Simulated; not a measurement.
Co, bcc: geometry optimisation

All numbers below come from DFT, r2SCAN, plane waves (500 eV) with PAW, scalar-relativistic. The PAW files were generated under PBE, with cores re-solved for the functional.

k-point mesh 11×11×11, Fermi-Dirac smearing 0.05 eV, starting moments 1.70, -1.70 μB. Cell and atoms relax.

Starting structure:

```cif
data_structure
_symmetry_space_group_name_H-M 'P 1'
_symmetry_Int_Tables_number 1
_cell_length_a 2.8083
_cell_length_b 2.8083
_cell_length_c 2.8083
_cell_angle_alpha 90.000
_cell_angle_beta 90.000
_cell_angle_gamma 90.000
_cell_volume 22.15
loop_
_atom_site_label
_atom_site_type_symbol
_atom_site_fract_x
_atom_site_fract_y
_atom_site_fract_z
_atom_site_occupancy
Co1 Co 0.00000 0.00000 0.00000 1
Co2 Co 0.50000 0.50000 0.50000 1
```

The pressure at the start is -7.7 GPa. By how much does the volume change?

From 11.07 to 10.55 Å³ per atom, -4.7 %. The final cell has a = 2.763 Å.

How much energy does the relaxation gain?

13.8 meV per atom.

Path of the relaxation (the plane waves are chosen anew near the end, which can shift the energy a little):

| step | E − E(final) (meV/atom) | V (Å³/atom) | P (GPa) | max force (eV/Å) |
| --- | --- | --- | --- | --- |
| 0 | 13.82 | 11.074 | -7.74 | 0.000 |
| 1 | 4.48 | 10.842 | -4.81 | 0.000 |
| 2 | -0.19 | 10.484 | 1.24 | 0.000 |
| 3 | -0.38 | 10.548 | 0.01 | 0.000 |
| 4 | 0.00 | 10.548 | -0.04 | 0.000 |

Which magnetic state does it end in?

antiferromagnetic, largest moment 1.19 μB in the atomic sphere; moments 1.19, -1.19 μB.

The r2SCAN relaxation behind this (2 atoms in its input) needed 72 s of wall time on one thread of Intel Xeon Platinum 8259CL (Skylake/Cascade Lake). The command was `dft run input.yaml --threads 1 --pin off --max-ram 3584MiB --backend cpu --events-out ev --progress --plain --runs-dir out`. The host was shared, and the program was a development build.
